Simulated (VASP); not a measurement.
A run of VASP 6.6.1 is set up as follows.

The input POSCAR:

```
GeSe2
1.0
    3.7289200000      0.0000000000      0.0000000000
    0.0000000000      3.7289200000      0.0000000000
    0.0000000000      0.0000000000     12.2894100000
Ge Se
2 4
Direct
    0.0000000000      0.0000000000      0.5000000000
    0.5000000000      0.5000000000      0.0000000000
    0.0000000000      0.5000000000      0.3751320000
    0.5000000000      0.0000000000      0.6248680000
    0.0000000000      0.5000000000      0.8751320000
    0.5000000000      0.0000000000      0.1248680000
```

INCAR.step1

```
ALGO = Normal ; EDIFF = 1E-8
EDIFFG = -0.002 ; ENCUT = 520
GGA = PE ; IBRION = 2
ISIF = 3 ; ISMEAR = 0
KPAR = 8 ; LASPH = T
LCHARG = F ; LREAL = F
LWAVE = F ; NELM = 60
NSW = 40 ; PREC = Accurate
SIGMA = 0.1
```

File INCAR.step2:

```
ALGO = Normal ; EDIFF = 1E-8
ENCUT = 520 ; GGA = PE
IBRION = 6 ; ISIF = 2
ISMEAR = 0 ; KPAR = 8
LASPH = T ; LCHARG = F
LREAL = F ; LWAVE = F
NELM = 60 ; NFREE = 2
NSW = 1 ; POTIM = 0.015
PREC = Accurate ; SIGMA = 0.1
```

Contents of KPOINTS:

```
k-points
0
Gamma
  8 8 4
```

Potentials or basis: VASP PAW PBE potentials, release 64 (Ge_d, Se).

The run is started by

```bash
$ cat potpaw_PBE.64/Ge_d/POTCAR potpaw_PBE.64/Se/POTCAR > POTCAR
$ cp INCAR.step1 INCAR
$ mpirun -np 8 vasp_std > vasp.out
$ cp CONTCAR POSCAR
$ cp INCAR.step2 INCAR
$ mpirun -np 8 vasp_std > vasp.out
```

Problem. What does it give for the highest phonon frequency at Γ, LO-TO splitting left out?

Solution. 328 cm⁻¹.

Problem. Estimate the relaxed cell.

Solution. a = 3.727 Å, b = 3.727 Å, c = 12.378 Å, α = 90.00°, β = 90.00°, γ = 90.00°.

Problem. What does it give for the relaxed volume?

Solution. 28.66 Å³/atom.

Phonon frequencies in cm⁻¹ (negative: imaginary):
| q point | frequencies |
| --- | --- |
| (0.000, 0.000, 0.000) | -1 0 0 14 14 23 69 69 77 77 195 197 213 213 215 215 326 328 |

Caveat: this functional lacks dispersion, which binds the layers, so the pressure and a relaxed spacing across them are unreliable.

Time and hardware: the PBE phonon run behind this took 15 min on 8 MPI ranks of Intel Xeon Platinum 8488C (Sapphire Rapids). The host was shared with other jobs, which can slow a run.
